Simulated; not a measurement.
# MnSi (Pm-3m): notebook, part 2 of 2

Earlier steps stand in the parts before.

**4. Single point, PBEsol0, collinear spin, ferromagnetic start**

Input file input:

```
crystal:
  lattice:
    - [2.98743146, 0.0, 0.0]
    - [0.0, 2.98743146, 0.0]
    - [0.0, 0.0, 2.98743146]
  atoms:
    - { symbol: Mn, position: [0.5, 0.5, 0.5], spin: 4.0 }
    - { symbol: Si, position: [0.0, 0.0, 0.0] }
hamiltonian:
  xc: { exchange: pbesol, correlation: pbesol, exx: { coeff: 0.25 } }
  pseudopotentials: { kind: paw }
magnetization:
  spin_polarized: true
kpoints:
  mp_grid: { grid: [5, 5, 5] }
scf:
  occupations: { method: fermi_dirac, width: 0.05 }
output:
  forces: true
  stress: true
  eigenvalues: true
  write_density: true
  write_potential: true
  elf: true
  volumetric_format: npy
```

Potentials or basis: built-in PAW.

The log of the run:

```text
Warning: output.stress: scf.convergence.dr2_threshold = 1e-7 eV (the SCF's general default) is looser than the 2e-10 eV advised for a printed stress (1e-10 eV for each atom of the cell: 2). What an SCF threshold leaves in a stress goes as its square root, and in the free energy as the threshold itself, and one threshold admits the most on a small cell: of the crystals measured, under no hybrid functional and no lock of the moments, on runs that ended without the residual-converged pass, on stresses that held no estimate of that error, the worst erred by over 100 MPa in a component at 1e-7 eV an atom and by under 5 at 1e-10. Set scf.convergence.dr2_threshold to 2e-10 eV or tighter. The threshold is an SCF's pass mark: one that does not reach it within its budget of iterations ends unconverged, or closes short of it on a stop that the run arms, and scf.convergence.dr2_threshold's page says what that costs each kind of run
Warning: output.stress: scf.exx.energy_threshold = 1e-6 eV is looser than the 2e-8 eV advised for a stress under a hybrid functional (1e-8 eV for each atom of the cell: 2). Every SCF of the exchange loop can meet its threshold on dr2 while the loop round them stops early: no threshold on dr2 bounds what that leaves in the stress. Set scf.exx.energy_threshold to 2e-8 eV or tighter. The threshold is the loop's pass mark: a loop that does not reach it within its budget of cycles ends unconverged, and scf.exx.energy_threshold's page has the law
GPUs: using 1 of 1 available (devices: 1).
Engine: dft, x86_64-unknown-linux-gnu
Pseudopotentials: kind: paw
Pseudopotential: Mn, paw, valence charge 15, recommended cutoff 420 eV (normal), Mn.paw
Pseudopotential: Si, paw, valence charge 4, recommended cutoff 420 eV (normal), Si.paw
Functional definition: unnamed
  parameter a_1 = 0.25
  exchange = (1 - a_1)*pbe_x(mu = 0.12345679012345678) + a_1*exact_x
  correlation = pbe_c(beta = 0.046)
device memory: the entry about to start is reckoned to put 0.6 GiB on a device that reports 56.6 GiB free (of which the cap on the GPU budget leaves the run 18.0 GiB)
GPU FFT provider: cuFFT
GPU libraries: cuBLAS 13.8.2, cuFFT 12.4.0, cuSOLVER 12.3.4
[... 206 lines left out ...]
  E_band       = -273.848584
  E_kinetic    = 349.222036
  E_local      = -2229.953079  (includes V_loc(G=0)·N_el)
  E_nonlocal   = 264.660840
  E_hartree    = 944.259617
  E_xc         = -130.750664
  E_vxc        = -149.799836  (∫ρ·V_xc dr)
  E_exx        = -76.096152  (= α·E_x^exact, valence–valence)
  E_paw        = -1742.776656  (= ΣΔE_a)
  E_vpaw       = -244.305617  (= ΣTr[D̂ρ^β])
  E_aug_tail   = -0.000003  (compensation charges beyond the density's cutoff)
  E_ewald      = -1879.880115
  E_core_change = -0.107067  (= ΣΔE_core)
  E_smearing   = -0.003561  (= −TS)
  E_closure    = -0.000000  (closes the sum)
  Σ components = -4501.424806   (vs F -4501.424806, Δ=9.09e-13)
--- Forces (eV/Å), atoms counted from 1 ---
  atom   1  Mn     0.00000000     0.00000000     0.00000000
  atom   2  Si     0.00000000     0.00000000     0.00000000
  max |Σ_I F_I| component: 3.71e-29 eV/Å
--- Stress (GPa, compression-positive) ---
      -33.074446       0.000000       0.000000
       -0.000000     -33.074446       0.000000
        0.000000       0.000000     -33.074446
  P = ⅓ Tr σ = -33.0744 GPa (-330.744 kbar)
--- Band table (eV; the first three rows and the last of 20) ---
  k-point 0 ↑: bands = ["-72.2373", "-39.4898", "-39.4898", "-39.4898", "-0.2556", "9.7331", "9.7331", "10.8735", "10.8735", "10.8735", "17.5108", "17.5108", "17.5108", "22.8732", "22.8732", "24.8591"]
  k-point 1 ↑: bands = ["-72.2353", "-39.5166", "-39.4888", "-39.4888", "0.4808", "9.1549", "9.9320", "10.4036", "10.4036", "10.9066", "15.2058", "18.6329", "18.6329", "22.5139", "24.1160", "28.1091"]
  k-point 2 ↑: bands = ["-72.2322", "-39.5595", "-39.4870", "-39.4870", "2.5121", "6.3366", "9.8015", "9.8015", "10.2963", "10.9618", "14.6537", "21.1203", "21.1203", "21.8400", "25.0488", "25.2766"]
  k-point 9 ↓: bands = ["-70.0635", "-37.2309", "-37.2306", "-37.2306", "6.1729", "8.5531", "8.5531", "12.2053", "14.7448", "14.7448", "14.7630", "17.5129", "17.5129", "20.6475", "20.6475", "21.0571"]
```

Run time: 32 s. Hardware: 1 × NVIDIA H100 80GB HBM3 with 2 threads of AMD EPYC 7R13 (Zen 3), shared host; peak memory 1.4 GiB.

Results:

| Quantity | Value |
| --- | --- |
| Free energy | -4501.4248 eV |
| Pressure | -33.1 GPa |
| Band gap on the k mesh | none (metal or under the smearing width) |
| Net moment | 1.13 μB per cell |
| Absolute moment | 1.98 μB per cell |
| Site moments | Mn +1.54; Si -0.27 μB |

Levels at points of the mesh, in eV from the Fermi level:
Spin up:
| k point | band 7 | band 8 | band 9 | band 10 | band 11 | band 12 | band 13 | band 14 |
| --- | --- | --- | --- | --- | --- | --- | --- | --- |
| (0.00, 0.00, 0.00) | -4.13 | -2.99 | -2.99 | -2.99 | 3.65 | 3.65 | 3.65 | 9.01 |
Spin down:
```csv
k point,band 5,band 6,band 7,band 8,band 9,band 10,band 11,band 12,band 13,band 14
"(0.00, 0.00, 0.00)",-14.54,-3.01,-3.01,1.60,1.60,1.60,3.03,3.03,3.03,9.16
```

Caveat: the k mesh is coarse (spacing up to 0.42 Å⁻¹), so the values aren't converged, least of all with exact exchange; the magnetic or orbital state may not be the lowest; the pressure on the cell as given is tens of GPa; the PAW data sets come from PBE, with cores solved anew for the run's functional, which leaves a small shift of forces and pressure; the thresholds are loose for stress.

**5. Relaxation of cell and atoms, PBEsol0, collinear spin, ferromagnetic start**

Edit input of step 4 so:

```diff
@@ -25 +25,5 @@
   volumetric_format: npy
+relax:
+  f_tol: 0.01
+  max_steps: 40
+  cell: { stress_tol: 0.05 }
```

Wall time 2.3 min (1 × NVIDIA H100 80GB HBM3 with 2 threads of AMD EPYC 7R13 (Zen 3), shared host); peak memory 1.5 GiB.

The run converged. Its results:

```yaml
Free_energy: -4502.1807 eV
Relaxed_volume: 10.38 Å³/atom
Relaxed_cell: a = 2.748 Å, b = 2.748 Å, c = 2.748 Å, α = 90.00°, β = 90.00°, γ = 90.00°
Space_group_after_relaxing_to_0.05_Å: Pm-3m (No. 221)
Energy_gained_by_relaxing: 377.9 meV/atom
Ionic_steps: 6
Pressure_after_relaxing: 0.0 GPa
Band_gap_on_the_k_mesh: none (metal or under the smearing width)
Net_moment: 1.00 μB per cell
Absolute_moment: 1.29 μB per cell
Site_moments: Mn +1.09; Si -0.11 μB
```

Step by step:
```tsv
step	energy change (eV)	largest force (eV/Å)	volume (Å³)
1	0.0000	0.0000	26.66
2	-0.5959	0.0000	22.95
3	-0.7590	0.0000	20.57
4	-0.7596	0.0000	20.88
5	-0.7603	0.0000	20.75
6	-0.7559	0.0000	20.75
```

Final structure:
```
Mn Si
1.0
     2.74804    0.00000    0.00000
     0.00000    2.74804    0.00000
     0.00000    0.00000    2.74804
Mn Si
1 1
Direct
  0.50000 0.50000 0.50000
  0.00000 0.00000 0.00000
```

Levels at points of the mesh, in eV from the Fermi level:
Spin up:
| k point | band 7 | band 8 | band 9 | band 10 | band 11 | band 12 | band 13 | band 14 |
| --- | --- | --- | --- | --- | --- | --- | --- | --- |
| (0.00, 0.00, 0.00) | -4.48 | -1.75 | -1.75 | -1.75 | 5.04 | 5.04 | 5.04 | 10.74 |
Spin down:
| k point | band 7 | band 8 | band 9 | band 10 | band 11 | band 12 |
| --- | --- | --- | --- | --- | --- | --- |
| (0.00, 0.00, 0.00) | -3.68 | 1.70 | 1.70 | 1.70 | 4.83 | 4.83 |

Caveat: the k mesh is coarse (spacing up to 0.42 Å⁻¹), so the values aren't converged, least of all with exact exchange; the magnetic or orbital state may not be the lowest; the volume moved by over 15 %; the plane-wave basis is chosen anew once the cell has moved, so the energies of steps on either side of that aren't comparable; the moment fell far below its start of 4 μB, so a state of higher moment may lie lower in energy; the PAW data sets come from PBE, with cores solved anew for the run's functional, which leaves a small shift of forces and pressure.

**6. Single point, B3LYP, collinear spin, ferromagnetic start**

Edit input of step 5 so:

```diff
@@ -9,3 +9,3 @@
 hamiltonian:
-  xc: { exchange: pbesol, correlation: pbesol, exx: { coeff: 0.25 } }
+  xc: b3lyp
   pseudopotentials: { kind: paw }
@@ -21,9 +21 @@
   eigenvalues: true
-  write_density: true
-  write_potential: true
-  elf: true
-  volumetric_format: npy
-relax:
-  f_tol: 0.01
-  max_steps: 40
-  cell: { stress_tol: 0.05 }
```

Potentials or basis: built-in PAW.

Wall time 48 s (1 × NVIDIA H100 80GB HBM3 with 2 threads of AMD EPYC 7R13 (Zen 3), shared host); peak memory 1.4 GiB.

It converged, with:

```yaml
Free_energy: -4542.8179 eV
Pressure: -22.7 GPa
Band_gap_on_the_k_mesh: none (metal or under the smearing width)
Net_moment: 1.13 μB per cell
Absolute_moment: 1.83 μB per cell
Site_moments: Mn +1.46; Si -0.23 μB
```

Levels at points of the mesh, in eV from the Fermi level:
Spin up:
```tsv
k point	band 7	band 8	band 9	band 10	band 11	band 12	band 13	band 14
(0.00, 0.00, 0.00)	-3.65	-2.42	-2.42	-2.42	3.52	3.52	3.52	9.01
```
Spin down:
```csv
k point,band 6,band 7,band 8,band 9,band 10,band 11,band 12,band 13
"(0.00, 0.00, 0.00)",-2.69,-2.69,1.39,1.39,1.39,3.06,3.06,3.06
```

Caveat: the k mesh is coarse (spacing up to 0.42 Å⁻¹), so the values aren't converged, least of all with exact exchange; the magnetic or orbital state may not be the lowest; so large a pressure means that the cell lies far from this level's equilibrium, or that cutoff or potentials fall short; the PAW data sets come from PBE, with cores solved anew for the run's functional, which leaves a small shift of forces and pressure; the thresholds are loose for stress.

**7. The runs side by side**

| task | level | cell | gap on the mesh (eV) | pressure (GPa) | moment (μB) | relaxed volume (Å³/atom) |
| --- | --- | --- | --- | --- | --- | --- |
| single point | PBE0 | as given | none | -6.8 | 2.86 | - |
| relaxation of cell and atoms | PBE0 | relaxed | none | 0.0 | 2.86 | 12.67 |
| single point | PBEsol0 | as given | none | -33.1 | 1.13 | - |
| relaxation of cell and atoms | PBEsol0 | relaxed | none | 0.0 | 1.00 | 10.38 |
| single point | B3LYP | as given | none | -22.7 | 1.13 | - |

Alike in all rows: potentials or basis built-in PAW; spin collinear, ferromagnetic start; k mesh 5 × 5 × 5; cutoff (eV) 420; smearing fermi-dirac 0.05 eV; the mesh is coarse, so values aren't converged.

Caveats: all runs use coarse meshes; the magnetic or orbital state may not be the lowest; the PAW data sets come from PBE, with cores solved anew for the run's functional, which leaves a small shift of forces and pressure; the thresholds are loose for stress (some runs); the plane-wave basis is chosen anew once the cell has moved, so the energies of steps on either side of that aren't comparable (some runs); the pressure on the cell as given is tens of GPa (some runs); the volume moved by over 15 % (some runs); the moment fell far below its start of 4 μB, so a state of higher moment may lie lower in energy (some runs).

Total energies depend on the potentials used, so only differences within one code and one set of settings carry meaning.
